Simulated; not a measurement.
**TiO, relaxed from a NiAs-type start to space group C2/m (read at 0.02 Å)**

Method: PBE+U (U_eff = 3 eV on Ti 3d), scalar-relativistic; collinear spin; PAW, 420 eV, 6×6×4 k-mesh, Gaussian smearing of 0.05 eV. The datasets are the program's generated set soft_2.

```
CELL_PARAMETERS angstrom
3.08124 -0.01710 -0.02951
-1.55543 2.69409 0.00000
-0.04085 -0.02359 5.45444
ATOMIC_POSITIONS crystal
Ti 0.00000 0.00000 0.00000
Ti 0.00000 0.00000 0.50000
O 0.33077 0.66539 0.25151
O 0.66923 0.33461 0.74849
```

This is a trial structure made by placing the elements on a prototype's sites, so it needn't be the stable form.

Starting moments (μB, in the order of the atoms): 1.42, 0.13, 0.0, 0.0.

The open shells were started in several ways at this geometry.

Problem. Which starts reach the lowest state found, and how high do the others end?
- carried from the relaxation
- from atoms, symmetry kept, no search for lower states
- from atoms, default search
- from atoms, wider search

Solution. 
```tsv
start	above the lowest (meV/atom)	gap on the mesh (eV)	P (GPa)	largest spin moment (μB)	natural occupations	electrons by representation
carried from the relaxation	0.0	0.25	0.0	1.30	Ti1 up: 0.11 0.14 0.14 0.89 0.96; Ti1 down: 0.05 0.05 0.12 0.12 0.13; Ti2 up: 0.09 0.13 0.14 0.15 0.93; Ti2 down: 0.07 0.09 0.13 0.14 0.85	0.3 in Eg, 1.9 in T2g
from atoms, symmetry kept, no search for lower states	100.6	metal	-6.6	1.27	Ti1 up: 0.14 0.14 0.58 0.63 0.78; Ti1 down: 0.05 0.05 0.12 0.12 0.13; Ti2 up: 0.14 0.15 0.18 0.48 0.49; Ti2 down: 0.08 0.08 0.13 0.14 0.85	0.3 in Eg, 2.0 in T2g
from atoms, default search	0.0	0.34	-0.1	1.30	Ti1 up: 0.11 0.14 0.14 0.89 0.96; Ti1 down: 0.05 0.05 0.12 0.12 0.13; Ti2 up: 0.09 0.13 0.14 0.15 0.93; Ti2 down: 0.07 0.09 0.12 0.13 0.85	0.3 in Eg, 1.9 in T2g
from atoms, wider search	0.0	0.34	-0.1	1.30	Ti1 up: 0.11 0.14 0.14 0.89 0.96; Ti1 down: 0.05 0.05 0.12 0.12 0.13; Ti2 up: 0.09 0.13 0.14 0.15 0.93; Ti2 down: 0.07 0.09 0.12 0.13 0.85	0.3 in Eg, 1.9 in T2g
```

3 of 4 starts end within 2 meV/atom of the lowest state.

Representations are the program's labels for the first open shell's part-filled spin channel, by the site's point group or the nearest higher one; shares under 0.25 are left out.

«from atoms, symmetry kept, no search for lower states» was flagged as a possible saddle point

Of the lowest state: Open d and f shells can converge to several self-consistent states; each row is the one that its run reached. Site moments are of spin, integrated over atomic spheres. A gap on the mesh alone may be smaller, or close, between its points. The k-mesh is coarse, so small energy differences aren't converged.

Run times: 4 of the runs behind this (inputs of 4 atoms) took 2.9 s to 1.8 min of wall time each, on 2 threads of Arm Neoverse V2. Launch command: `dft run input.yaml --threads 2 --pin off --max-ram 2662MiB --backend cpu --events-out ev --progress --plain --runs-dir out`. The hosts were shared, and the program was a development build.
